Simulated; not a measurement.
Input and command of a plane-wave DFT calculation:

```yaml
crystal:
  lattice:
    - [4.9621644362, 0.0, 0.0]
    - [-2.4810822181, 4.2973604596, 0.0]
    - [0.0, 0.0, 5.2370496334]
  atoms:
    - { symbol: Ge, position: [0.0, 0.0, 0.0] }
    - { symbol: Br, position: [0.0, 0.0, 0.5] }
    - { symbol: Br, position: [0.3333333333, 0.6666666667, 0.0] }
    - { symbol: Br, position: [0.6666666667, 0.3333333333, 0.0] }
basis:
  ecutwfc: 420
kpoints:
  mp_grid: { grid: [6, 6, 4] }
hamiltonian:
  xc: pbe
scf:
  occupations: { method: gaussian, width: 0.1 }
  lower_state_search: "off"
output:
  forces: true
  stress: true
  eigenvalues: true
relax:
  adjacent_minimum: "off"
  f_tol: 0.04
  max_steps: 70
  cell: { stress_tol: 0.4 }
```

```bash
dft run input.yaml --threads 1 --pin off --max-ram 2560MiB --backend cpu --events-out ev --progress --plain --runs-dir out
```

Processor: Arm Neoverse V2, 1 thread, on a host shared with other jobs.

How long does it run, and how much memory does it take?

About 11 s on 1 thread of Arm Neoverse V2 (shared host), peak memory 0.37 GiB. It solves 22 bands at 21 k points (the mesh reduced by the symmetry that the task leaves, which can be less than the crystal's) with about 2471 plane waves (on the last cell), in 22 SCF iterations over 4 ionic steps.
